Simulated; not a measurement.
# Run record: SiO₂

We look at SiO₂: a thin unrelaxed slab with vacuum, with 12 atoms per cell.

Computed with DFT, LDA, PAW, plane waves, scalar-relativistic.

Input:

```yaml
crystal:
  lattice:
    - [4.888102, 0.0, 0.0]
    - [-0.054847, 4.728038, 0.0]
    - [0.0, 0.0, 18.772739]
  atoms:
    - { symbol: Si, position: [0.346979, 0.364302, 0.132667] }
    - { symbol: Si, position: [0.167743, 0.879622, 0.203327] }
    - { symbol: Si, position: [0.68434, 0.700829, 0.287922] }
    - { symbol: Si, position: [0.871875, 0.138531, 0.043896] }
    - { symbol: O, position: [0.241933, 0.213387, 0.19788] }
    - { symbol: O, position: [0.33212, 0.738409, 0.290347] }
    - { symbol: O, position: [0.770721, 0.838476, 0.042633] }
    - { symbol: O, position: [0.641608, 0.283591, 0.112223] }
    - { symbol: O, position: [0.757589, 0.403975, 0.307221] }
    - { symbol: O, position: [0.85216, 0.780695, 0.224203] }
    - { symbol: O, position: [0.275222, 0.680447, 0.1305] }
    - { symbol: O, position: [0.179369, 0.237006, 0.040636] }
hamiltonian:
  xc: lda
  pseudopotentials: { kind: paw }
basis:
  ecutwfc: 420
kpoints:
  mp_grid: { grid: [5, 5, 1] }
scf:
  occupations: { method: fermi_dirac, width: 0.02 }
  lower_state_search: "off"
  algorithm: direct_min
  max_iter: 150
output:
  forces: true
  stress: false
```

Launched as:
```sh
dft run input.yaml --threads 2 --pin off --max-ram 5120MiB --backend cpu --events-out ev --progress --plain --runs-dir out
```

Output (shortened):

```
Pseudopotentials: kind: paw
Pseudopotential: Si, paw, valence charge 4, recommended cutoff 420 eV (normal), Si.paw
Pseudopotential: O, paw, valence charge 6, recommended cutoff 420 eV (normal), O.paw
Functional definition: SPW92
Crystal: 12 atoms, lattice volume = 433.859 Å³
Basis set: ecut = 420 eV, 8471 PW (Γ)
Bands: 44, of which v1, the nominal top of the filled ones, is band 32 counted from 1 (31 counted from 0)
Symmetry: 1 space group operations
Space group: P1 (ITA 1), of the structure as read, at distance tolerance 7.6e-5 Å
k-points: 13 of 25 (time reversal used)
Non-local potential: Si, projectors of the file, l = 0: 2, l = 1: 2, l = 2: 2
Non-local potential: O, projectors of the file, l = 0: 2, l = 1: 2, l = 2: 1
PAW frozen core: Si, regenerated for the run's functional, and the local potential with it (the file was generated under x = pbe(κ = 0.804, μ = 0.2195149727645171), c = pbe(β = 0.06672455060314922))
PAW frozen core: O, regenerated for the run's functional, and the local potential with it (the file was generated under x = pbe(κ = 0.804, μ = 0.2195149727645171), c = pbe(β = 0.06672455060314922))
Initial density: superposition of atomic densities (neutral atoms: chi_scale 0, normalization atom), corrected by the library's trained network
Initial wavefunctions: pseudopotential atomic-orbital guess
Functional: x = slater, c = lda
SCF iter   1: F=—  HF=-6878.240689 eV  |F-HF|=—  |Δ(HF+E_count)|=         —  Δρ=7.92e-3  dr2=2.52e-1  ethr=1.77e-3  ⟨swp⟩=12.5  Hψ=3319  notcnv=0
preconditioner: auto → Resta (q_TF=auto, 1.983 Å⁻¹)  ε∞=2.1  [insulator: Δε(μ)=1.697 eV  Ē_g=13.723 eV  σ=0.020 eV  W_gap=1.00  n_scr=66 (ndim 8)  ℏωp=14.3 eV  f_vac=0.602  D(μ)=0.00/eV (n_scr^D=0)  ε∞_Penn≈2.1  vacuum switching on, ρ_ref=1.4e-2 e/Å³]
SCF iter   2: F=—  HF=-6878.234150 eV  |F-HF|=—  |Δ(HF+E_count)|=   6.54e-3  Δρ=7.89e-3  dr2=1.89e-1  ethr=3.93e-4  ⟨swp⟩=6.5  Hψ=2080  notcnv=0  defer=7
iter 3 solved again at ethr=4.30e-6 eV; its pass at ethr=2.95e-4 eV (dr2=2.75e-3 eV) is discarded
SCF iter   3: F=—  HF=-6878.175936 eV  |F-HF|=—  |Δ(HF+E_count)|=   5.82e-2  Δρ=7.94e-4  dr2=3.05e-3  ethr=4.30e-6  ⟨swp⟩=6.4  Hψ=2720  notcnv=0  defer=11
SCF iter   4: F=—  HF=-6878.175089 eV  |F-HF|=—  |Δ(HF+E_count)|=   8.47e-4  Δρ=6.68e-5  dr2=1.30e-5  ethr=4.30e-6  ⟨swp⟩=4.4  Hψ=1146  notcnv=0  defer=13
SCF iter   5: F=—  HF=-6878.175091 eV  |F-HF|=—  |Δ(HF+E_count)|=   1.12e-6  Δρ=3.32e-5  dr2=2.96e-6  ethr=2.02e-8  ⟨swp⟩=4.0  Hψ=1572  notcnv=0
SCF iter   6: F=—  HF=-6878.175090 eV  |F-HF|=—  |Δ(HF+E_count)|=   7.47e-7  Δρ=1.56e-5  dr2=9.02e-7  ethr=4.62e-9  ⟨swp⟩=3.0  Hψ=1313  notcnv=0
SCF iter   7: F=—  HF=-6878.175090 eV  |F-HF|=—  |Δ(HF+E_count)|=   2.55e-7  Δρ=3.58e-6  dr2=4.70e-8  ethr=1.41e-9  ⟨swp⟩=2.0  Hψ=988  notcnv=0
SCF iter   8: F=-6878.175090 eV  HF=-6878.175090 eV  |F-HF|=3.46e-9  |Δ(HF+E_count)|=   9.85e-9  Δρ=1.10e-6  dr2=3.81e-9  ethr=7.34e-11  ⟨swp⟩=3.3  Hψ=1074  notcnv=0
SCF 1 converged in 8 iterations: F = -6878.175090 eV  dr2 = 3.81e-9
  Residual-converged pass: ⟨swp⟩=3.4  Hψ=1292  notcnv=0  max |occ|·‖R‖ = 6.6e-6 eV (tolerance 6.7e-6 eV)  dr2=4.33e-9  dr2_onsite=2.97e-10  max |Δocc| = 0.0e0
  greatest PAW one-centre occupation: 0.873 electrons in one spin orbital (limit 2), on the O atom at site 6 (counted from 0), in its partial waves of l = 0
SCF converged after 8 iterations
Stability not checked: this state was not tested for a lower state beside it, because a direct minimisation reached the state, and no test of it is asked (direct_minimisation; see scf.lower_state_search)
Free energy (F): -6878.175090 eV
Harris-Foulkes:  -6878.175090 eV  (|F-HF|=3.46e-9)
Internal energy: -6878.175090 eV  (E = F + TS)
E sigma→0 (E₀):  -6878.175090 eV
Fermi energy:    -2.501590 eV
--- Per-component energies (eV) ---
  E_band       = -708.651705
  E_kinetic    = 1575.558776
  E_local      = -25855.772933  (includes V_loc(G=0)·N_el)
  E_nonlocal   = 503.922174
  E_hartree    = 12154.607413
  E_xc         = -796.140869
  E_vxc        = -930.528727  (∫ρ·V_xc dr)
  E_paw        = -3126.028295  (= ΣΔE_a)
  E_vpaw       = -311.068180  (= ΣTr[D̂ρ^β])
  E_aug_tail   = 0.020283  (compensation charges beyond the density's cutoff)
  E_ewald      = 8664.545668
  E_core_change = 1.112695  (= ΣΔE_core)
  E_smearing   = -0.000000  (= −TS)
  E_closure    = -0.000000  (closes the sum)
  Σ components = -6878.175090   (vs F -6878.175090, Δ=0.00e0)
--- Forces (eV/Å), atoms counted from 1 ---
  atom   1  Si     1.09056296     0.05516761    -7.54502669
  atom   2  Si     1.05862404    -3.56159367     2.71213929
  atom   3  Si    -6.03752008    -2.17462830     2.98688148
  atom   4  Si    -1.87167030     1.06435598     3.23538349
  atom   5  O     -2.32609720    -3.46119490     3.13879323
  atom   6  O      1.39729401     2.30637834    -3.97438150
  atom   7  O     -0.46569108    -1.81974131    -1.18195495
  atom   8  O      3.68084161    -0.50032074    -1.92103363
  atom   9  O      0.63872774    -2.10352741     1.75607577
  atom  10  O      3.96693793     4.01809835    -5.08671314
  atom  11  O     -1.70243324     4.67538360     3.11494248
  atom  12  O      0.57040058     1.50161864     2.76633584
  max |Σ_I F_I| component: 1.44e-3 eV/Å
--- Band table (eV; the first three rows and the last of 13) ---
  k-point 0: bands = ["-25.0157", "-23.8532", "-23.0763", "-22.1484", "-21.3553", "-20.9721", "-19.7575", "-19.3809", "-13.9411", "-12.1954", "-11.1743", "-10.8885", "-9.9278", "-9.2045", "-8.6843", "-8.2998", "-8.2337", "-7.9290", "-7.4610", "-7.2651", "-6.9038", "-6.7178", "-6.3987", "-6.1201", "-5.6005", "-5.4670", "-5.3055", "-5.2693", "-4.4475", "-4.0271", "-3.7780", "-3.4511", "-1.6931", "-1.0917", "0.8226", "1.9426", "2.6102", "3.2656", "3.4513", "3.9371", "4.2466", "4.6288", "4.8204", "5.2915"]
  k-point 1: bands = ["-24.9428", "-23.8948", "-23.1277", "-22.1542", "-21.3527", "-20.9718", "-19.7657", "-19.3856", "-13.8115", "-12.2552", "-11.3903", "-10.7312", "-9.7896", "-9.2261", "-8.7969", "-8.4855", "-8.1756", "-7.8444", "-7.5106", "-7.2526", "-6.8816", "-6.6516", "-6.4338", "-6.1373", "-5.5792", "-5.5090", "-5.3958", "-5.2761", "-4.4328", "-4.0031", "-3.7597", "-3.4431", "-1.3536", "-0.9390", "0.9420", "1.9711", "2.6751", "3.3595", "3.6084", "4.0110", "4.1836", "4.6412", "4.6799", "5.0547"]
  k-point 2: bands = ["-24.7952", "-23.9995", "-23.2059", "-22.1589", "-21.3486", "-20.9711", "-19.7795", "-19.3932", "-13.5508", "-12.4750", "-11.5089", "-10.6165", "-9.5159", "-9.2598", "-9.0049", "-8.6225", "-8.1416", "-7.8446", "-7.6718", "-7.1291", "-6.8871", "-6.6291", "-6.4578", "-6.1404", "-5.6405", "-5.5268", "-5.4201", "-5.3149", "-4.3937", "-3.9634", "-3.7112", "-3.4186", "-0.8411", "-0.6690", "1.2618", "1.9248", "2.7658", "3.2624", "3.8975", "4.0683", "4.2365", "4.4206", "4.7497", "4.9435"]
  k-point 12: bands = ["-24.9016", "-23.8477", "-23.1362", "-21.9682", "-21.6435", "-21.0927", "-19.7413", "-19.3766", "-13.7303", "-12.1759", "-11.2294", "-10.5422", "-10.0067", "-9.4766", "-8.9014", "-8.6027", "-8.2153", "-7.7541", "-7.5242", "-7.2513", "-6.6231", "-6.3815", "-6.3055", "-6.0540", "-5.7699", "-5.6706", "-5.4696", "-5.3927", "-4.3371", "-3.9849", "-3.7654", "-3.4115", "-0.8238", "-0.7320", "0.9593", "2.0663", "2.6319", "2.9913", "3.6021", "3.8631", "4.3100", "4.4739", "4.8946", "5.1306"]
```

The run took 52 s on 2 threads of Arm Neoverse V2 (shared host), peak memory 0.78 GiB.
